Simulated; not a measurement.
**Trial structures of Cd3Te: starts and ends**

Method: DFT PBE, scalar-relativistic, plane waves, PAW. All cells share a 420 eV cutoff and Γ-centred k meshes spaced at most about 0.3 Å⁻¹ (about 0.25 or finer for metals, 2π included). No spin polarisation in the final relaxations.

Each guess was relaxed in cell and atoms at zero pressure, within the symmetry of its start. These are static total energies at zero pressure. Coordination counts Cd atoms around Te (those within 1.25 times the shortest such distance or 1.15 times the sum of covalent radii, 1.27 where that leaves under three; a plus sign parts nearer from farther groups; the shortest distance is added where it exceeds 1.18 times the sum of covalent radii).

| guess | made from | start group | V start (Å³/atom) | end group | V end (Å³/atom) | coordination at the end | gap on mesh (eV) | E over the lowest end (meV/atom) |
| --- | --- | --- | --- | --- | --- | --- | --- | --- |
| 1 | Cr3Si type | Pm-3n | 25.1 | Pm-3n (A15) | 27.0 | Te 12 from 3.4 Å | 0 | 57 |
| 2 | YPd3 type | Pm-3m | 26.9 | Pm-3m (Cu3Au (L1_2)) | 25.8 | Te 12 | 0 | 21 |
| 3 | Fe3Cu type | Cmmm | 26.9 | Cmmm | 26.1 | Te 4+4 | 0 | 16 |
| 4 | ReO3 type | Pm-3m | 32.3 | ? | ? | ? | ? | ? |
| 5 | Sb3Au type | Im-3m | 27.1 | Im-3m | 29.0 | Te 6 | 0 | 0 |

Guess 4 as it starts:

```cif
data_structure
_symmetry_space_group_name_H-M 'Pm-3m'
_symmetry_Int_Tables_number 221
_cell_length_a 5.0533
_cell_length_b 5.0533
_cell_length_c 5.0533
_cell_angle_alpha 90.000
_cell_angle_beta 90.000
_cell_angle_gamma 90.000
_cell_volume 129.04
loop_
_atom_site_label
_atom_site_type_symbol
_atom_site_symmetry_multiplicity
_atom_site_Wyckoff_symbol
_atom_site_fract_x
_atom_site_fract_y
_atom_site_fract_z
_atom_site_occupancy
Cd1 Cd 3 d 0.00000 0.50000 0.00000 1
Te1 Te 1 a 0.00000 0.00000 0.00000 1
```

Problem. Predict the end of this guess and its energy over the lowest end.

Solution. It ends in the anti-ReO3 type, space group Pm-3m (No. 221), with a = 6.230 Å, 60.5 Å³/atom and no gap; its coordination is Te 6. It lies 0.36 eV/atom over the lowest end, above guess 1 and so the highest of the set. Counting Cd atoms around Te, this end and the lowest (guess 5) both have Te 6.

```cif
data_structure
_symmetry_space_group_name_H-M 'P 1'
_symmetry_Int_Tables_number 1
_cell_length_a 6.2303
_cell_length_b 6.2303
_cell_length_c 6.2303
_cell_angle_alpha 90.000
_cell_angle_beta 90.000
_cell_angle_gamma 90.000
_cell_volume 241.84
loop_
_atom_site_label
_atom_site_type_symbol
_atom_site_fract_x
_atom_site_fract_y
_atom_site_fract_z
_atom_site_occupancy
Cd1 Cd 0.00000 0.50000 0.00000 1
Cd2 Cd 0.50000 0.00000 0.00000 1
Cd3 Cd 0.00000 0.00000 0.50000 1
Te1 Te 0.00000 0.00000 0.00000 1
```

Formation energies are uncorrected and refer to the elements' standard structures at the same level.

Problem. Is the lowest end bound against the elements?

Solution. No: its formation energy is +0.05 eV/atom. The separate elements lie lower, so it is unstable against them.

For metals, differences of a few meV/atom aren't resolved. These runs have no spin–orbit coupling, which can matter for Te. The reference form of Te is held partly by dispersion forces, which this level lacks. Cells relaxed within their symmetry can be saddle points. A lower structure may well exist outside this small set. Some candidate types were left out of the draw beforehand, so a known form may be missing.

Te coordination alone doesn't set the energy: the lowest and highest ends both have Te 6. What separates them is how the space is filled. The Im-3m end can be read as two interpenetrating anti-ReO3 nets, which fits its 29.0 Å³/atom against 60.5 for the single net. The second net fills the voids of the first and brings Cd atoms of different nets close together. The 0.36 eV/atom penalty of the open form therefore probably reflects mainly lost Cd–Cd bonding.

Electron counting points the same way. Te needs only two electrons to fill its 5p shell, while three Cd atoms offer six, so the surplus enters Cd 5s–5p states. This agrees with the absence of a gap and favours compact, metal-like packing over an open ionic framework.

The positive formation energy fits the known chemistry, in which CdTe is the stable compound. Against CdTe plus Cd metal, the more relevant decomposition for so Cd-rich a composition, Cd3Te should be more unfavourable still.

Time and hardware: 5 of the runs behind this (PBE cell relaxation; inputs of 4 to 8 atoms) needed 34 s to 17 min of wall time each (median 43 s), on one thread of Arm Neoverse V2. Launch command: `dft run input.yaml --threads 1 --pin off --max-ram 2560MiB --backend cpu --events-out ev --progress --plain --runs-dir out`. The hosts were shared, so the times are rough. The program was a development build.
